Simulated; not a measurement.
# La$_{3}$Zn$_{2}$Cu$_{2}$P$_{4}$: reading a single point

```
CELL_PARAMETERS angstrom
4.12096 -0.00300 -0.00380
-2.06308 3.51215 0.02979
-0.01395 0.11801 14.90070
ATOMIC_POSITIONS crystal
Cu 0.37743 0.68808 0.13553
Cu 0.72819 0.39040 0.86769
La 0.99789 0.98367 0.99987
Zn 0.31598 0.68299 0.55607
Zn 0.62156 0.31068 0.44953
La 0.01329 0.04149 0.26835
La 0.95429 0.92480 0.72374
P 0.31634 0.67030 0.87585
P 0.67136 0.36390 0.14366
P 0.33468 0.61812 0.38356
P 0.72569 0.33198 0.60087
```

The numbers come from plane-wave PAW DFT: r2SCAN, no spin polarisation, 500 eV, 5×5×2 (shifted by 0, 0.5, 0.5 steps) k points, fermi-dirac occupations (width 0.1 eV). Nothing was relaxed.

Stress: The pressure is 5.4 GPa (compression positive), so with the atoms held at these fractions the cell would first expand; the forces are large, so a full relaxation may end otherwise. The principal stresses 2.6, 5.2, 8.3 GPa differ, so its shape would change too.
Charges: Bader charges in e: La +1.43 to +1.52, Zn +0.52 to +0.56, Cu -0.25 to -0.17, P -1.29 to -1.24. In the mean La gives up most and P takes most.
At the Fermi level: It is a metal, with about 7 states/eV a cell as the mean within 0.25 eV of the Fermi level, mostly La d (66 %).
Forces: The largest is on Cu2: 2.72 eV/Å, components (-1.92, -1.93, -0.14). It makes 163° with the line to a nearest neighbour, P8 at 2.10 Å, pointing away from it.

Origin: a cell with some sites substituted, so it need not be a known compound. Caveats: many states at the Fermi level without spin polarisation, so a magnetic state may lie lower; the k mesh is coarse if the cell is a metal; atoms or cell far from equilibrium; f levels without a U or exact exchange are poorly placed.

The run behind this (11 atoms in its input) took 4.3 min on 2 threads (processor not recorded). The program was a development build.
